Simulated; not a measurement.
**interstitial H in Y: molecular dynamics**

Aim: see whether the interstitial stays in its void or moves on. The start is relaxed first. Runs: 300 steps of 0.75 fs under a Langevin thermostat at 1500 K; 300 steps of 0.5 fs under a Nosé-Hoover thermostat at 2100 K. The host cell (hcp) has 16 atoms; the extra atom is the last.

Program: an electronic-structure code. Level of theory: DFT PBE, plane waves, PAW, scalar-relativistic, no spin polarisation. These are calculated values, not measurements.

### Step 1. The structure to begin with

The cell holds 17 atoms (HY16): a = 7.300 Å, b = 6.322 Å, c = 11.468 Å, α = 90.00°, β = 90.00°, γ = 90.00°.

The coordinates stand in the first input below.

### Step 2. Preparing the start

input.yaml

```yaml
crystal:
  lattice:
    - [-3.65, -6.321985, 0.0]
    - [5.475, -3.160993, 0.0]
    - [0.0, 0.0, 11.4683]
  atoms:
    - { symbol: "Y", position: [0.75, 0.5, 0.0] }
    - { symbol: "Y", position: [0.5, 0.3333333, 0.25] }
    - { symbol: "Y", position: [0.75, 0.5, 0.5] }
    - { symbol: "Y", position: [0.5, 0.3333333, 0.75] }
    - { symbol: "Y", position: [0.5, 0.0, 0.0] }
    - { symbol: "Y", position: [0.25, 0.8333333, 0.25] }
    - { symbol: "Y", position: [0.5, 0.0, 0.5] }
    - { symbol: "Y", position: [0.25, 0.8333333, 0.75] }
    - { symbol: "Y", position: [0.25, 0.5, 0.0] }
    - { symbol: "Y", position: [0.0, 0.3333333, 0.25] }
    - { symbol: "Y", position: [0.25, 0.5, 0.5] }
    - { symbol: "Y", position: [0.0, 0.3333333, 0.75] }
    - { symbol: "Y", position: [0.0, 0.0, 0.0] }
    - { symbol: "Y", position: [0.75, 0.8333333, 0.25] }
    - { symbol: "Y", position: [0.0, 0.0, 0.5] }
    - { symbol: "Y", position: [0.75, 0.8333333, 0.75] }
    - { symbol: H, position: [0.7485121, 0.4888161, 0.695896] }
basis:
  ecutwfc: 420.0
kpoints:
  mp_grid: { grid: [2, 2, 1] }
hamiltonian:
  xc: pbe
scf:
  occupations: { method: fermi_dirac, width: 0.1 }
  lower_state_search: "off"
relax:
  f_tol: 0.08
  max_steps: 25
  adjacent_minimum: "off"
```

The run is started by

```console
$ dft run input.yaml --threads 2 --pin off --max-ram 5120MiB --backend cpu --events-out ev --progress --plain --runs-dir out
```

Log:

```text
Warning: RAYON_NUM_THREADS=2 ignored (pool sized by the plan → 2); use --threads N
Engine: dft, x86_64-unknown-linux-gnu
Pseudopotentials: kind: paw
Pseudopotential: Y, paw, valence charge 11, recommended cutoff 420 eV (normal), Y.paw
Pseudopotential: H, paw, valence charge 1, recommended cutoff 420 eV (normal), H.paw
Functional definition: PBE
  parameter kappa = 0.804
  parameter beta = 0.06672455060314922
  exchange = pbe_x(kappa = kappa, mu = beta*pi^2/3)
  correlation = pbe_c(beta = beta)
Crystal: 17 atoms, lattice volume = 529.268 Å³
Basis set: ecut = 420 eV, 10335 PW (Γ), exchange–correlation on 100×90×160 points (8 copies of the dense FFT grid, shifted against one another)
Bands: 107, of which v1, the nominal top of the filled ones, is band 89 counted from 1 (88 counted from 0)
Symmetry: 1 space group operations
Space group: P1 (ITA 1), of the structure as read, at distance tolerance 8.1e-5 Å
k-points: 4
Non-local potential: Y, projectors of the file, l = 0: 3, l = 1: 2, l = 2: 2, l = 3: 1
Non-local potential: H, projectors of the file, l = 0: 2, l = 1: 1
PAW form: soft (Blöchl's): semilocal exchange-correlation on the pseudo side does not see the compensation charge
PAW one-centre angular grid: Y, 590 points (default); XC on 64 Gauss nodes
PAW one-centre angular grid: H, 110 points (default); XC on 64 Gauss nodes
Initial density: superposition of atomic densities (neutral atoms: chi_scale 0, normalization atom), corrected by the library's trained network
Initial wavefunctions: pseudopotential atomic-orbital guess
Functional: x = pbe(κ = 0.804, μ = 0.2195149727645171), c = pbe(β = 0.06672455060314922)
SCF iter   1: F=—  HF=-61595.564753 eV  |F-HF|=—  |Δ(HF+E_count)|=         —  Δρ=2.94e-3  dr2=1.09e-1  ethr=1.77e-3  ⟨swp⟩=8.5  Hψ=2248  notcnv=0
preconditioner: auto → Kerker (q_TF=auto, 2.273 Å⁻¹)  [metal: Δε(μ)=0.009 eV  Ē_g=2.212 eV  σ=0.100 eV  W_gap=0.02  n_scr=116 (ndim 8)  ℏωp=11.3 eV  f_vac=0.000  D(μ)=36.33/eV (n_scr^D=402)]
SCF iter   2: F=—  HF=-61595.560677 eV  |F-HF|=—  |Δ(HF+E_count)|=   4.08e-3  Δρ=1.73e-3  dr2=2.49e-2  ethr=6.15e-5  ⟨swp⟩=3.8  Hψ=962  notcnv=0
SCF iter   3: F=—  HF=-61595.560027 eV  |F-HF|=—  |Δ(HF+E_count)|=   6.50e-4  Δρ=5.15e-4  dr2=4.26e-3  ethr=1.40e-5  ⟨swp⟩=2.5  Hψ=501  notcnv=0
SCF iter   4: F=—  HF=-61595.559855 eV  |F-HF|=—  |Δ(HF+E_count)|=   1.72e-4  Δρ=1.66e-4  dr2=1.17e-3  ethr=2.40e-6  ⟨swp⟩=3.0  Hψ=604  notcnv=0
iter 5 did not close the SCF: its close was put off for the readings that it lacked (scf_convergence_deferred on its scf_iter line)
SCF iter   5: F=-61595.559764 eV  HF=-61595.559808 eV  |F-HF|=4.33e-5  |Δ(HF+E_count)|=   4.73e-5  Δρ=5.16e-5  dr2=5.78e-5  ethr=6.63e-7  ⟨swp⟩=1.2  Hψ=429  notcnv=0
SCF iter   6: F=-61595.559805 eV  HF=-61595.559806 eV  |F-HF|=1.50e-6  |Δ(HF+E_count)|=   1.47e-6  Δρ=1.35e-5  dr2=2.48e-6  ethr=3.26e-8  ⟨swp⟩=2.0  Hψ=996  notcnv=0
SCF 1 converged in 6 iterations: F = -61595.559805 eV  dr2 = 2.48e-6
relax step   1: F+E_penalty+E_count = -61595.55980468 eV  Δ(F+E_penalty+E_count) = +0.000e0 eV  max|allowed force component| = 4.477e-1 eV/Å  Δτ_max = 0.0000 Å  (6 SCF iters, dr2 threshold 1.00e-4 eV, accepted)
Initial density: handed on by an earlier stage of this run
Initial wavefunctions: those handed on with the density
iter 1 solved again at ethr=1.27e-4 eV; its pass at ethr=3.10e-3 eV (dr2=2.25e-1 eV) is discarded
SCF iter   1: F=—  HF=-61595.624812 eV  |F-HF|=—  |Δ(HF+E_count)|=         —  Δρ=2.94e-3  dr2=2.09e-1  ethr=1.27e-4  ⟨swp⟩=1.0  Hψ=1262  notcnv=0
preconditioner: auto → Kerker (q_TF=auto, 2.273 Å⁻¹)  [metal: Δε(μ)=0.011 eV  Ē_g=2.207 eV  σ=0.100 eV  W_gap=0.03  n_scr=116 (ndim 8)  ℏωp=11.3 eV  f_vac=0.000  D(μ)=35.80/eV (n_scr^D=394)]
SCF iter   2: F=—  HF=-61595.606145 eV  |F-HF|=—  |Δ(HF+E_count)|=   1.87e-2  Δρ=1.48e-3  dr2=3.03e-2  ethr=1.18e-4  ⟨swp⟩=1.0  Hψ=428  notcnv=0
SCF iter   3: F=—  HF=-61595.601317 eV  |F-HF|=—  |Δ(HF+E_count)|=   4.83e-3  Δρ=4.95e-4  dr2=4.64e-3  ethr=1.71e-5  ⟨swp⟩=2.0  Hψ=531  notcnv=0
SCF iter   4: F=—  HF=-61595.600114 eV  |F-HF|=—  |Δ(HF+E_count)|=   1.20e-3  Δρ=1.57e-4  dr2=5.95e-4  ethr=2.62e-6  ⟨swp⟩=2.0  Hψ=531  notcnv=0
SCF iter   5: F=—  HF=-61595.600082 eV  |F-HF|=—  |Δ(HF+E_count)|=   3.20e-5  Δρ=5.64e-5  dr2=3.61e-5  ethr=3.36e-7  ⟨swp⟩=2.0  Hψ=515  notcnv=0
SCF iter   6: F=-61595.600073 eV  HF=-61595.600081 eV  |F-HF|=8.56e-6  |Δ(HF+E_count)|=   1.26e-7  Δρ=1.57e-5  dr2=9.78e-6  ethr=7.08e-9  ⟨swp⟩=4.0  Hψ=1286  notcnv=0
SCF 2 converged in 6 iterations: F = -61595.600073 eV  dr2 = 9.78e-6
relax step   2: F+E_penalty+E_count = -61595.60007293 eV  Δ(F+E_penalty+E_count) = -4.027e-2 eV  max|allowed force component| = 1.933e-1 eV/Å  Δτ_max = 0.1381 Å  (6 SCF iters, dr2 threshold 1.25e-5 eV, accepted)
SCF iter   1: F=—  HF=-61595.615377 eV  |F-HF|=—  |Δ(HF+E_count)|=         —  Δρ=1.09e-3  dr2=4.48e-2  ethr=9.76e-5  ⟨swp⟩=2.0  Hψ=700  notcnv=0
preconditioner: auto → Kerker (q_TF=auto, 2.273 Å⁻¹)  [metal: Δε(μ)=0.013 eV  Ē_g=2.186 eV  σ=0.100 eV  W_gap=0.03  n_scr=116 (ndim 8)  ℏωp=11.3 eV  f_vac=0.000  D(μ)=36.53/eV (n_scr^D=410)]
SCF iter   2: F=—  HF=-61595.612060 eV  |F-HF|=—  |Δ(HF+E_count)|=   3.32e-3  Δρ=5.18e-4  dr2=6.08e-3  ethr=2.53e-5  ⟨swp⟩=1.0  Hψ=496  notcnv=0
SCF iter   3: F=—  HF=-61595.611151 eV  |F-HF|=—  |Δ(HF+E_count)|=   9.09e-4  Δρ=1.81e-4  dr2=1.13e-3  ethr=3.43e-6  ⟨swp⟩=2.0  Hψ=534  notcnv=0
SCF iter   4: F=—  HF=-61595.611020 eV  |F-HF|=—  |Δ(HF+E_count)|=   1.31e-4  Δρ=5.93e-5  dr2=8.45e-5  ethr=6.39e-7  ⟨swp⟩=2.0  Hψ=515  notcnv=0
SCF iter   5: F=—  HF=-61595.610309 eV  |F-HF|=—  |Δ(HF+E_count)|=   7.11e-4  Δρ=2.35e-5  dr2=4.58e-6  ethr=4.77e-8  ⟨swp⟩=2.2  Hψ=573  notcnv=0
SCF iter   6: F=—  HF=-61595.610309 eV  |F-HF|=—  |Δ(HF+E_count)|=   1.17e-8  Δρ=5.94e-6  dr2=7.81e-7  ethr=2.59e-9  ⟨swp⟩=2.0  Hψ=536  notcnv=0
SCF iter   7: F=-61595.610309 eV  HF=-61595.610309 eV  |F-HF|=6.47e-8  |Δ(HF+E_count)|=   3.24e-8  Δρ=1.91e-6  dr2=8.46e-8  ethr=5.65e-11  ⟨swp⟩=2.8  Hψ=1364  notcnv=0
SCF 3 converged in 7 iterations: F = -61595.610309 eV  dr2 = 8.46e-8
relax step   3: F+E_penalty+E_count = -61595.61030919 eV  Δ(F+E_penalty+E_count) = -1.024e-2 eV  max|allowed force component| = 2.470e-2 eV/Å  Δτ_max = 0.0279 Å  (7 SCF iters, accepted)
SCF converged after 7 iterations
Free energy (F): -61595.610309 eV
Harris-Foulkes:  -61595.610309 eV  (|F-HF|=6.47e-8)
Internal energy: -61594.491645 eV  (E = F + TS)
E sigma→0 (E₀):  -61595.050977 eV
Entropy (-TS):   -1.118664 eV (-65.804 meV/atom)
Fermi energy:    9.344066 eV
--- Per-component energies (eV) ---
  E_band       = -1959.729115
  E_kinetic    = 4886.376040
  E_local      = -9869.584541  (includes V_loc(G=0)·N_el)
  E_nonlocal   = 802.278289
  E_hartree    = 3130.957335
  E_xc         = -2775.695802
  E_vxc        = -3187.770406  (∫ρ·V_xc dr)
  E_paw        = -45206.194051  (= ΣΔE_a)
  E_vpaw       = -852.942903  (= ΣTr[D̂ρ^β])
  E_aug_tail   = -0.001201  (compensation charges beyond the density's cutoff)
  E_ewald      = -12562.627714
  E_smearing   = -1.118664  (= −TS)
  E_closure    = 0.000000  (closes the sum)
  Σ components = -61595.610309   (vs F -61595.610309, Δ=0.00e0)
--- Forces (eV/Å), atoms counted from 1 ---
  atom   1  Y     -0.00510345     0.00302115    -0.00770882
  atom   2  Y      0.00820643     0.01555025     0.01064487
  atom   3  Y     -0.00369223     0.00144557     0.02035833
  atom   4  Y     -0.00961542    -0.00502073    -0.00028775
  atom   5  Y      0.00038880     0.00046837    -0.00455761
  atom   6  Y     -0.01256763     0.00723341    -0.00928594
  atom   7  Y     -0.00274586    -0.00373646     0.00922750
  atom   8  Y      0.01098229    -0.00701584    -0.00882999
  atom   9  Y     -0.00005948    -0.00056019    -0.00427301
  atom  10  Y     -0.00906955    -0.01477021     0.01141764
  atom  11  Y     -0.00637485     0.00312726     0.00091565
  atom  12  Y      0.00243978     0.01093348    -0.00258070
  atom  13  Y     -0.00070712     0.00102568    -0.00400114
  atom  14  Y      0.01945213    -0.01157472     0.00818521
  atom  15  Y      0.00273032     0.00493111     0.00875792
  atom  16  Y     -0.01896511     0.00970519    -0.01521473
  atom  17  H      0.02469791    -0.01476245    -0.01277337
  max |Σ_I F_I| component: 5.93e-6 eV/Å
--- Relaxed structure (3 steps of the walk, 3 accepted, 0 SCFs on fresh bases) ---
  F+E_penalty+E_count = -61595.61030919 eV   max|allowed force component| = 2.470e-2 eV/Å
  atoms:
    - { symbol: Y, position: [0.7499180822917954, 0.49928484547737895, 0.01121665459019773] }
    - { symbol: Y, position: [0.4988829261506525, 0.33039194360859686, 0.24977010959760618] }
    - { symbol: Y, position: [0.7499016154186313, 0.5013085634524083, 0.5010945690722962] }
    - { symbol: Y, position: [0.5019928258175146, 0.33306383595804256, 0.7486831314748161] }
    - { symbol: Y, position: [0.500076356037165, 0.002053924247270994, -0.002446452051087915] }
    - { symbol: Y, position: [0.24992402811890088, 0.830198625574738, 0.24863399684931278] }
    - { symbol: Y, position: [0.4995537742396096, 0.0008822512620571543, 0.5000313985478984] }
    - { symbol: Y, position: [0.2498831898064792, 0.8302535976665454, 0.7492448524337673] }
    - { symbol: Y, position: [0.24990668372115557, 0.5018012570016435, -0.0013643182290740308] }
    - { symbol: Y, position: [0.0009413595307046635, 0.33038033263519156, 0.24975187910464214] }
    - { symbol: Y, position: [0.24987818476771598, 0.5010946560661962, 0.49931348299509554] }
    - { symbol: Y, position: [-0.002171226237877341, 0.33298393635356643, 0.7487358514721995] }
    - { symbol: Y, position: [-0.00020003824344849523, 0.0020828299974829595, -0.0024495610324956913] }
    - { symbol: Y, position: [0.7499222293481833, 0.8327781861303004, 0.2496206296701226] }
    - { symbol: Y, position: [0.0003029659936829545, 0.0008872238227292257, 0.5000433804524272] }
    - { symbol: Y, position: [0.749880417344198, 0.8286033395021617, 0.7500753673643661] }
    - { symbol: H, position: [0.7499187258949372, 0.4974331512436909, 0.6959410276879112] }
```

Run time: 11 s. Hardware: 2 threads of Intel Xeon Platinum 8488C (Sapphire Rapids), shared host; peak memory 1 GiB.

The steps of the relaxation:

| step | energy from step 1 (eV/cell) | largest force component (eV/Å) |
| --- | --- | --- |
| 1 | 0.0000 | 0.4477 |
| 2 | -0.0403 | 0.1933 |
| 3 | -0.0505 | 0.0247 |

Step 1 is the start.

The atom that moved most is Y1, by 0.13 Å.

### Step 3. Run 1

300 steps of 0.75 fs under a Langevin thermostat at 1500 K, from the relaxed start.

input.yaml

```yaml
crystal:
  lattice:
    - [-3.65, -6.321985, 0.0]
    - [5.475, -3.160993, 0.0]
    - [0.0, 0.0, 11.4683]
  atoms:
    - { symbol: "Y", position: [0.74991808, 0.49928485, 0.01121665] }
    - { symbol: "Y", position: [0.49888293, 0.33039194, 0.24977011] }
    - { symbol: "Y", position: [0.74990162, 0.50130856, 0.50109457] }
    - { symbol: "Y", position: [0.50199283, 0.33306384, 0.74868313] }
    - { symbol: "Y", position: [0.50007636, 0.00205392, -0.00244645] }
    - { symbol: "Y", position: [0.24992403, 0.83019863, 0.248634] }
    - { symbol: "Y", position: [0.49955377, 0.00088225, 0.5000314] }
    - { symbol: "Y", position: [0.24988319, 0.8302536, 0.74924485] }
    - { symbol: "Y", position: [0.24990668, 0.50180126, -0.00136432] }
    - { symbol: "Y", position: [0.00094136, 0.33038033, 0.24975188] }
    - { symbol: "Y", position: [0.24987818, 0.50109466, 0.49931348] }
    - { symbol: "Y", position: [-0.00217123, 0.33298394, 0.74873585] }
    - { symbol: "Y", position: [-0.00020004, 0.00208283, -0.00244956] }
    - { symbol: "Y", position: [0.74992223, 0.83277819, 0.24962063] }
    - { symbol: "Y", position: [0.00030297, 0.00088722, 0.50004338] }
    - { symbol: "Y", position: [0.74988042, 0.82860334, 0.75007537] }
    - { symbol: H, position: [0.74991873, 0.49743315, 0.69594103] }
basis:
  ecutwfc: 420.0
kpoints:
  mp_grid: { grid: [2, 2, 1] }
hamiltonian:
  xc: pbe
scf:
  occupations: { method: fermi_dirac, width: 0.1 }
  lower_state_search: "off"
md:
  timestep: 0.75
  n_steps: 300
  ensemble: nvt_langevin
  temperature: 1500.0
  initial_velocities: maxwell_boltzmann
  seed: 154206
  friction: 0.005
```

The run is started by

```console
$ dft run input.yaml --threads 2 --pin off --max-ram 5120MiB --backend cpu --events-out ev --progress --plain --runs-dir out
```

Log (excerpt; [...] marks lines left out):

```text
Warning: md: disabling space-group detection — thermal motion breaks the input geometry's symmetry, so no spatial operation reduces the k-mesh or symmetrises the density; time reversal is kept, so that k and −k are solved as one point where they differ and the mesh holds both, and exact [...]
Warning: RAYON_NUM_THREADS=2 ignored (pool sized by the plan → 2); use --threads N
[...]
[... 3 set-up lines as earlier in the session ...]
[...]
md step     9: t =     6.75 fs  T =  1285.5 K  F+E_penalty+E_count = -61595.13960888 eV  E_kin = 2.824777 eV  (5 SCF iters)
[...]
md step    18: t =    13.50 fs  T =  1107.4 K  F+E_penalty+E_count = -61594.97007171 eV  E_kin = 2.433469 eV  (5 SCF iters)
[...]
md step    27: t =    20.25 fs  T =  1131.4 K  F+E_penalty+E_count = -61594.72549099 eV  E_kin = 2.486117 eV  (4 SCF iters)
[...]
md step    36: t =    27.00 fs  T =  1138.7 K  F+E_penalty+E_count = -61594.75850541 eV  E_kin = 2.502298 eV  (5 SCF iters)
md step    37: t =    27.75 fs  T =  1148.8 K  F+E_penalty+E_count = -61594.73824921 eV  E_kin = 2.524488 eV  (5 SCF iters)
```

### Step 4. The log goes on: dynamics from the start

The log, continued (excerpt; [...] marks lines left out):

```text
md step    38: t =    28.50 fs  T =  1140.9 K  F+E_penalty+E_count = -61594.71143295 eV  E_kin = 2.506988 eV  (5 SCF iters)
[...]
md step    61: t =    45.75 fs  T =   544.0 K  F+E_penalty+E_count = -61593.68822696 eV  E_kin = 1.195504 eV  (5 SCF iters)
[...]
md step    84: t =    63.00 fs  T =   496.4 K  F+E_penalty+E_count = -61593.29976170 eV  E_kin = 1.090787 eV  (6 SCF iters)
[...]
  atom   3  Y     -0.26957865     0.33937354    -0.97597733
  atom   4  Y      0.56278711     0.10459033     0.48834878
  atom   5  Y     -0.31754411     0.76800845    -0.49427229
  atom   6  Y      0.05986235    -0.35449798     0.03000971
  atom   7  Y     -0.74957333     0.39526244    -0.75450047
  atom   8  Y      0.71996610    -1.23420623    -0.44402582
[...]
--- MD trajectory: 300 steps, t = 0.0 → 225.0 fs ---
  final state: T = 1098.9 K   F+E_penalty+E_count = -61592.20520125 eV   E_kin = 2.414750 eV
```

Wall time 15 min (2 threads of Intel Xeon Platinum 8488C (Sapphire Rapids), shared host); peak memory 1.2 GiB.

### Step 5. The trajectory

One step in 12; energies are changes from step 0; msd is the mean square displacement from the start, the centre of mass held:

| time (fs) | T (K) | potential energy change (meV/atom) | msd H (Å²) | msd Y (Å²) |
| --- | --- | --- | --- | --- |
| 0.0 | 1412 | 0.0 | 0.000 | 0.000 |
| 9.0 | 1244 | 31.6 | 0.428 | 0.003 |
| 18.0 | 1087 | 51.7 | 0.527 | 0.010 |
| 27.0 | 1139 | 50.1 | 0.077 | 0.022 |
| 36.0 | 658 | 93.0 | 0.230 | 0.035 |
| 45.0 | 578 | 112.9 | 0.273 | 0.048 |
| 54.0 | 663 | 110.6 | 0.009 | 0.058 |
| 63.0 | 496 | 135.9 | 0.316 | 0.067 |
| 72.0 | 646 | 132.9 | 0.279 | 0.074 |
| 81.0 | 955 | 124.8 | 0.009 | 0.083 |
| 90.0 | 934 | 131.0 | 0.007 | 0.094 |
| 99.0 | 879 | 147.1 | 0.276 | 0.103 |
| 108.0 | 1060 | 148.1 | 0.240 | 0.111 |
| 117.0 | 1064 | 142.4 | 0.033 | 0.119 |
| 126.0 | 1225 | 153.9 | 0.051 | 0.127 |
| 135.0 | 1217 | 154.4 | 0.038 | 0.133 |
| 144.0 | 1234 | 154.2 | 0.143 | 0.138 |
| 153.0 | 1211 | 151.0 | 0.260 | 0.142 |
| 162.0 | 1460 | 142.9 | 0.211 | 0.145 |
| 171.0 | 1173 | 152.0 | 0.379 | 0.150 |
| 180.0 | 1348 | 153.0 | 0.455 | 0.158 |
| 189.0 | 1427 | 151.8 | 0.638 | 0.167 |
| 198.0 | 1543 | 153.6 | 0.337 | 0.178 |
| 207.0 | 1468 | 171.0 | 0.123 | 0.192 |
| 216.0 | 1342 | 183.7 | 0.239 | 0.211 |
| 225.0 | 1099 | 200.3 | 0.734 | 0.229 |

time (fs), T (K) and a bar:
```
      0.0       1412 ############################
      9.8       1213 #####################
     19.5       1124 ##################
     29.2       1077 ################
     39.0        700 ###
     48.8        601 
     58.5        615 
     68.2        679 ###
     78.0        842 ########
     87.8        878 #########
     97.5        846 ########
    107.2       1031 ###############
    117.8       1050 ###############
    127.5       1258 #######################
    137.2       1162 ###################
    147.0       1238 ######################
    156.8       1338 #########################
    166.5       1183 ####################
    176.2       1335 #########################
    186.0       1445 #############################
    195.8       1465 ##############################
    205.5       1476 ##############################
    215.2       1335 #########################
    225.0       1099 #################
```

Pair distribution over the second half of the run:

| r (Å) | g Y–Y | g Y–H |
| --- | --- | --- |
| 0.68 | 0.00 | 0.00 |
| 0.84 | 0.00 | 0.00 |
| 1.00 | 0.00 | 0.00 |
| 1.16 | 0.00 | 0.00 |
| 1.32 | 0.00 | 0.00 |
| 1.48 | 0.00 | 0.00 |
| 1.64 | 0.00 | 0.00 |
| 1.80 | 0.00 | 0.00 |
| 1.96 | 0.00 | 0.55 |
| 2.12 | 0.00 | 2.86 |
| 2.28 | 0.00 | 3.86 |
| 2.44 | 0.00 | 3.05 |
| 2.60 | 0.00 | 1.80 |
| 2.76 | 0.00 | 0.33 |
| 2.92 | 0.11 | 0.42 |
| 3.08 | 0.45 | 0.52 |

First peaks of g(r) that rise above 1 (not always the tallest), and, where a minimum follows, the mean number of second-named atoms round a first-named one up to the next minimum:

| pair | peak (Å) | height | minimum (Å) | neighbours |
| --- | --- | --- | --- | --- |
| Y–H | 2.36 | 4.0 | 2.76 | 0.3 |

[end of part 1 of 2]
